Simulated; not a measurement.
Method: DFT PBE, scalar-relativistic, plane waves, PAW. Settings: cutoff 420 eV, Γ-centred meshes spaced at most about 0.3 Å⁻¹, and about 0.25 Å⁻¹ or finer for metals (2π included), Gaussian smearing. No spin polarisation.

Each guess is relaxed in cell and atoms at zero pressure, on a coarse mesh first where it starts far from rest and then on a converged one. The steps can't lower the symmetry of the start, but it can rise. Energies are static (0 K, no zero-point motion).

Two unrelaxed guesses for LaBe:

A.

```
CELL_PARAMETERS angstrom
3.83885 0.00000 0.00000
0.00000 3.83885 0.00000
0.00000 0.00000 4.88287
ATOMIC_POSITIONS crystal
La 0.00000 0.00000 0.00000
La 0.50000 0.50000 0.00000
Be 0.00000 0.50000 0.23850
Be 0.50000 0.00000 0.76150
```

B.

```
CELL_PARAMETERS angstrom
0.00000 2.74262 2.74262
2.74262 0.00000 2.74262
2.74262 2.74262 0.00000
ATOMIC_POSITIONS crystal
La 0.50000 0.50000 0.50000
Be 0.00000 0.00000 0.00000
```

Question: Which guess leads to the lower structure, and by how much?

Answer: A ends lower, by 0.44 eV/atom. A: P4/nmm at 18.0 Å³/atom → Pm-3m (caesium chloride type) at 23.3 Å³/atom; B: Fm-3m at 20.6 Å³/atom → Fm-3m (rock salt type) at 27.9 Å³/atom. Counting all near atoms (those within 1.25 times the shortest distance at each site; a plus sign parts nearer from farther groups), the end of A has La 8+6, Be 8+6 and the end of B has La 6, Be 6. End of A. Conventional cell: a = 3.599 Å. La has 8 Be at 3.12 Å and 6 La at 3.60 Å; Be is surrounded by 8 La at 3.12 Å and 6 Be at 3.60 Å. End of B. Conventional cell: a = 6.064 Å. La is surrounded by 6 Be at 3.03 Å and 12 La at 4.29 Å; Be is surrounded by 6 La at 3.03 Å.

Cells without such a test can be saddle points. Shaken at random and relaxed again, the end of A came back. Neither end is the lowest form computed: that has space group P6_3/mmc (No. 194) and lies 130 meV/atom below the better end. Even the lowest of the cells shown lies +0.24 eV/atom against the elements. Some candidate types were left out of the draw beforehand, so a known form may be missing.
